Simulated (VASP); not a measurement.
Here is a VASP 6.6.1 calculation.

The input INCAR:

```
SYSTEM = H2Se
PREC = Accurate ; ENCUT = 400
EDIFF = 1E-6 ; ISMEAR = 0
SIGMA = 0.01 ; LREAL = .False.
LASPH = .True. ; NELM = 60
ALGO = Fast ; ISIF = 2
LWAVE = .False. ; LCHARG = .False.
GGA = PE ; ISYM = 0
```

Contents of KPOINTS:

```
regular mesh
0
Gamma
  1 1 1
  0 0 0
```

Contents of POSCAR:

```
H2Se                                    
1.0
   12.4610690859      0.0000000000      0.0000000000
    0.0000000000     12.9610690859      0.0000000000
    0.0000000000      0.0000000000     13.4610690859
  Se              H             
     1     2
Selective dynamics
Direct
     0.5259833377999996    0.5086471596999971    0.4566967937999991   F   F   F
     0.5103882297065828    0.4238433876027820    0.5290054432957866   T   T   T
     0.4606292650808146    0.5785255011076406    0.5192798605419129   T   T   T
```

Potentials or basis: VASP PAW PBE potentials, release 64 (Se, H).

The run is started by

```sh
$ cat potpaw_PBE.64/Se/POTCAR potpaw_PBE.64/H/POTCAR > POTCAR
$ mpirun -np 1 vasp_gam > vasp.out
```

(1) Estimate the gap between the frontier levels.

(2) Predict the largest force.

## Answers

(1) 4.79 eV.

(2) 0.019 eV/Å.

Run time: the PBE single point behind this (3 atoms in its input) needed 2.1 min of wall time on one MPI rank of Intel Xeon Platinum 8488C (Sapphire Rapids). The host was shared, so the time is rough.
